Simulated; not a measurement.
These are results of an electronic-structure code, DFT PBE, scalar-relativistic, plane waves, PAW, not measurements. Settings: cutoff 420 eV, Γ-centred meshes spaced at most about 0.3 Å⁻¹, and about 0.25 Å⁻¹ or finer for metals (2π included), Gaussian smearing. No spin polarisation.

These are static total energies at zero pressure.

Compare these two cells of Ca2Ge3N, each relaxed at this level.

A.

```
CELL_PARAMETERS angstrom
2.79666 1.61465 4.23995
-2.79666 1.61465 4.23995
0.00000 -3.22931 4.23995
ATOMIC_POSITIONS crystal
Ca 0.12662 0.12662 0.12662
Ca 0.87338 0.87338 0.87338
Ge 0.50000 0.00000 0.50000
Ge 0.00000 0.50000 0.50000
Ge 0.50000 0.50000 0.00000
N 0.50000 0.50000 0.50000
```

B.

```
CELL_PARAMETERS angstrom
4.15341 0.00000 0.00000
-2.07670 3.59696 0.00000
0.00000 0.00000 8.24923
ATOMIC_POSITIONS crystal
Ca 0.66667 0.33333 0.23052
Ca 0.66667 0.33333 0.76948
Ge 0.00000 0.00000 0.50000
Ge 0.33333 0.66667 0.00000
Ge 0.33333 0.66667 0.50000
N 0.00000 0.00000 0.00000
```

**Question.** Which would you expect to be lower, and how large is the difference?

**Answer.** B is lower, by 170 meV/atom. A has space group R-3m (No. 166), 19.1 Å³/atom and no gap on its mesh; B has space group P-6m2 (No. 187), 20.5 Å³/atom and no gap. Counting Ge or N atoms around Ca (for each partner element, those within 1.25 times its shortest distance or 1.15 times the sum of covalent radii, where it is the nearest in units of that sum or under 1.3), A has Ca 9 and B has Ca 12. B holds Ge–Ge nets (shortest 2.40 Å); in A the shortest Ge–Ge distance is 2.80 Å, near bonding range too. The lower one is the more open, so pressure narrows the difference. In A, Ca is surrounded by 9 Ge at 3.09–3.23 Å, 4 Ca at 3.22–3.39 Å and 3 N at 3.27 Å; around Ge lie 2 N at 2.66 Å, 4 Ge at 2.80 Å and 6 Ca at 3.09–3.23 Å; N has 6 Ge at 2.66 Å and 6 Ca at 3.27 Å. In B, Ca has 3 Ge at 3.06 Å, 3 N at 3.06 Å and 6 Ge at 3.27 Å; Ge on its first site has 3 Ge at 2.40 Å and 6 Ca at 3.27 Å; N has 3 Ge at 2.40 Å and 6 Ca at 3.06 Å; 2 more sites not described. Both come from invented guesses. The lowest form computed isn't among them: it has space group P-3m1 (No. 164), 20.5 Å³/atom and lies 292 meV/atom below the best shown.

A magnetic state wasn't ruled out in cells without spin, among them R-3m, P-6m2. Cells relaxed within their symmetry can be saddle points. Some types were kept out of the candidates beforehand, so the set may lack a known form.
